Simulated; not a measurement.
Start of a relaxation of Zr₃Si:

```
Zr Si
1.0
     2.83641    0.00000    0.00000
    -1.41821    2.45640    0.00000
     0.00000    0.00000    9.08353
Zr Si
3 1
Direct
  0.00000 0.00000 0.00000
  0.66667 0.33333 0.74779
  0.66667 0.33333 0.25221
  0.00000 0.00000 0.50000
```

Method: DFT PBE, scalar-relativistic, plane waves, PAW. Cutoff 420 eV, Gaussian smearing, Γ-centred meshes. Cell and atoms relax first on a coarse mesh and then on a finer one. In between, the cell is made exact in the group found at 0.06 Å. In metals the finer mesh still leaves noise of several meV/atom or more. The steps can't lower the symmetry of their start. No spin polarisation in the relaxation; trial moments died out in a coarse test.

A guess keeps its type if space group and coordination stay and the shape of the cell changes little (axis ratios within about 15 %, angles within 6°); the volume may change.

Question: Will the relaxed cell still be of the starting type?

Answer: It keeps its type. The symmetry stays P-6m2 (No. 187). The volume per atom grows by 33.8 %, from 15.8 to 21.2 Å³. The shortest distance goes from 2.78 Å (Zr–Si) to 2.85 Å (Zr–Si). The ratio c/a of the conventional cell changes by a factor of 0.94. Counting neighbours within 15 % of an atom's shortest distance, the start has Si 12, Zr 12 and the end Si 12, Zr 12.

Formation energies are uncorrected and refer to the elements' standard structures at the same level.

Question: At what energy does it end?

Answer: −0.17 eV/atom.

The last run used an 18×18×6 mesh (in the run's order of axes) for its 4-atom cell and Gaussian smearing of 0.10 eV. Symmetry constrained the relaxation, so the result can be a saddle point. Another cell of Zr3Si relaxed alike, in Pm-3m, lies 202 meV/atom lower, so this cell isn't the stable form at this level.

Wall time of the runs with 4 atoms in the input, where recorded: PBE single point (2 runs), 4.3 to 23 s each; PBE cell relaxation (3 runs), 36 s to 5.3 min each. They ran on one thread of AMD EPYC (Zen 3). Launch command: `dft run input.yaml --threads 1 --pin off --max-ram 2560MiB --backend cpu --events-out ev --progress --plain --runs-dir out`. This isn't a like-for-like benchmark. The hosts were shared, so the times are rough. The program was a development build.
